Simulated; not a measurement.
All numbers below come from an electronic-structure code, DFT PBE, scalar-relativistic, plane waves, PAW. All cells share a 420 eV cutoff and Γ-centred k meshes spaced at most about 0.3 Å⁻¹ (about 0.25 or finer for metals, 2π included). No spin polarisation.

All energies are static (0 K, no zero-point motion).

Two forms of MgPbBr3 were relaxed alike.

A.

```xyz
5
Lattice="4.2878 0.0000 0.0000 0.0000 4.2878 0.0000 0.0000 0.0000 10.9573" Properties=species:S:1:pos:R:3 pbc="T T T"
Mg    2.1439    2.1439    0.0000
Pb    0.0000    0.0000    0.0000
Br    0.0000    0.0000    8.1036
Br    0.0000    0.0000    2.8537
Br    0.0000    0.0000    5.4786
```

B.

```xyz
5
Lattice="7.8468 0.0000 0.0000 -3.9234 6.7955 0.0000 0.0000 0.0000 5.7447" Properties=species:S:1:pos:R:3 pbc="T T T"
Mg    0.0000    0.0000    0.0000
Pb    0.0000    0.0000    2.8724
Br    2.7560    0.0000    2.8724
Br   -1.3780    2.3867    2.8724
Br    2.5454    4.4088    2.8724
```

Question: Which form is favoured at zero pressure, and by what margin per atom?

Answer: B is lower, by 123 meV/atom. A has space group P4/mmm (No. 123), 40.3 Å³/atom and no gap on its mesh; B has space group P-62m (No. 189), 61.3 Å³/atom and no gap. Counting Br atoms around Mg and Pb (those within 1.25 times the shortest such distance or 1.15 times the sum of covalent radii; the shortest distance is added where it is long for a bond), A has Mg 8 from 4.2 Å, Pb 2 and B has Mg 6 from 4.0 Å, Pb 3. A holds Br–Br units of three or more atoms (shortest 2.62 Å); in B the shortest Br–Br distance is 4.41 Å. In A, Mg has 4 Pb at 3.03 Å; Pb is surrounded by 2 Br at 2.85 Å and 4 Mg at 3.03 Å; Br on a site of symmetry 4mm has 1 Br at 2.62 Å and 1 Pb at 2.85 Å; 1 more site not described. In B, Mg is surrounded by 2 Pb at 2.87 Å; around Pb lie 3 Br at 2.76 Å and 2 Mg at 2.87 Å; around Br lies 1 Pb at 2.76 Å. Both come from invented guesses. The lowest form computed isn't among them: it has the cubic perovskite type, space group Pm-3m (No. 221), 29.4 Å³/atom and lies 0.63 eV/atom below the best shown.

No dispersion correction is applied, so the spacing and binding between layers, chains or molecules are poorly described (P-62m), and this can change margins and order among such cells. These runs have no spin–orbit coupling, which can matter for Pb. In P4/mmm, P-62m an odd number of electrons in the primitive cell allows no gap without spin; a larger cell or a magnetic state could open one. Cells relaxed within their symmetry can be saddle points. Some types were kept out of the candidates beforehand, so the set may lack a known form.
